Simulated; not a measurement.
## Energy ranking of MgNi3Te4 structures

All numbers below come from DFT PBE, scalar-relativistic, plane waves, PAW. All cells share a 420 eV cutoff and Γ-centred k meshes spaced at most about 0.3 Å⁻¹ (about 0.25 or finer for metals, 2π included). Cells run with spin keep no moment; the others have no spin polarisation.

Energies over the elements count from the elements' standard structures at the same level, with no fitted energy shifts.

Temperature and zero-point effects are left out. Only the structures computed here compete, so a lower one can exist. The k mesh leaves some 4 meV/atom of noise in the energy of each metallic cell. These runs have no spin–orbit coupling, which can matter for Te. A magnetic state wasn't ruled out in cells without spin, among them P-3m1. The reference form of Te is held partly by dispersion forces, which this level lacks.

Invented guesses were relaxed alike, and ends that match in structure were merged. ΔE counts from the first row. Coordination counts Te atoms around Mg and Ni (those within 1.25 times the shortest such distance or 1.15 times the sum of covalent radii, 1.27 where that leaves under three; a slash parts the counts of unlike sites). The ends were matched against large subsets of the Crystallography Open Database and the Materials Project, so a missing match doesn't prove that a structure is unreported.

| # | reached from | type and space group | atoms | Å³/atom | coordination | ΔE (meV/atom) | gap on mesh (eV) | in databases | checks |
| --- | --- | --- | --- | --- | --- | --- | --- | --- | --- |
| 1 | Mg and Ni ordered on nickel arsenide sites | P-3m1 (No. 164) | 8 | 20.5 | Mg 6, Ni 6 | 0 | 0.00 | no match | no imaginary mode on a 2×2×1 q mesh |
| 2 | Mg and Ni ordered on wurtzite sites | P3m1 (No. 156) | 8 | 25.1 | Mg 4, Ni 4/5 | 62 | 0.00 | no match | - |
| 3 | Mg and Ni ordered on zinc blende sites | P-4m2 (No. 115) | 8 | 25.8 | Mg 4, Ni 4 | 69 | 0.00 | no match | - |
| 4 | Mg and Ni ordered on zinc blende sites | I-42m (No. 121) | 8 | 25.9 | Mg 4, Ni 4 | 75 | 0.00 | no match | - |
| 5 | Mg and Ni ordered on zinc blende sites | P-43m (No. 215) | 8 | 25.8 | Mg 4, Ni 4 | 83 | 0.00 | no match | - |

The lowest: Space group P-3m1 (No. 164), trigonal, a = 4.102 Å, c = 11.235 Å. Mg has 2 Ni at 2.94 Å and 6 Te at 2.95 Å; Ni on a site of symmetry -3m is surrounded by 2 Ni at 2.68 Å and 6 Te at 2.68 Å; around Ni on a site of symmetry 3m lie 6 Te at 2.65–2.76 Å, 1 Ni at 2.68 Å and 1 Mg at 2.94 Å; Te on its first site has 3 Ni at 2.65 Å and 3 Mg at 2.95 Å; around Te on its second site lie 6 Ni at 2.68–2.76 Å. Its energy over the elements is −0.26 eV/atom. It lies below the elements, which doesn't yet make it stable against other compounds or structures. An observed structure of this formula, if there is one, may be missing.

```cif
data_structure
_symmetry_space_group_name_H-M 'P-3m1'
_symmetry_Int_Tables_number 164
_cell_length_a 4.1015
_cell_length_b 4.1015
_cell_length_c 11.2348
_cell_angle_alpha 90.000
_cell_angle_beta 90.000
_cell_angle_gamma 120.000
_cell_volume 163.68
loop_
_atom_site_label
_atom_site_type_symbol
_atom_site_symmetry_multiplicity
_atom_site_Wyckoff_symbol
_atom_site_fract_x
_atom_site_fract_y
_atom_site_fract_z
_atom_site_occupancy
Mg1 Mg 1 a 0.00000 0.00000 0.00000 1
Ni1 Ni 1 b 0.00000 0.00000 0.50000 1
Ni2 Ni 2 c 0.00000 0.00000 0.26184 1
Te1 Te 2 d 0.33333 0.66667 0.15631 1
Te2 Te 2 d 0.33333 0.66667 0.61132 1
```

The second: Space group P3m1 (No. 156), trigonal, a = 4.355 Å, c = 12.219 Å. Around Mg lie 4 Te at 2.75–2.87 Å; Ni on its first site is surrounded by 5 Te at 2.54–2.64 Å; Ni on its second site is surrounded by 4 Te at 2.52–2.55 Å; around Te on its first site lie 1 Ni at 2.63 Å and 3 Mg at 2.75 Å; 4 more sites not described. Counting Te atoms around Mg and Ni, the first has Mg 6, Ni 6 and the second has Mg 4, Ni 4/5. Shaken at random and relaxed again, row 1 came back. Shaken at random and relaxed again, row 4 came back. Cells without such a test can be saddle points.

```cif
data_structure
_symmetry_space_group_name_H-M 'P3m1'
_symmetry_Int_Tables_number 156
_cell_length_a 4.3552
_cell_length_b 4.3552
_cell_length_c 12.2192
_cell_angle_alpha 90.000
_cell_angle_beta 90.000
_cell_angle_gamma 120.000
_cell_volume 200.72
loop_
_atom_site_label
_atom_site_type_symbol
_atom_site_symmetry_multiplicity
_atom_site_Wyckoff_symbol
_atom_site_fract_x
_atom_site_fract_y
_atom_site_fract_z
_atom_site_occupancy
Mg1 Mg 1 a 0.00000 0.00000 0.25811 1
Ni1 Ni 1 c 0.66667 0.33333 0.95161 1
Ni2 Ni 1 c 0.66667 0.33333 0.52877 1
Ni3 Ni 1 a 0.00000 0.00000 0.71195 1
Te1 Te 1 c 0.66667 0.33333 0.16661 1
Te2 Te 1 c 0.66667 0.33333 0.73532 1
Te3 Te 1 a 0.00000 0.00000 0.49312 1
Te4 Te 1 a 0.00000 0.00000 0.92452 1
```

Some candidate types were left out of the draw beforehand, so a known form may be missing.
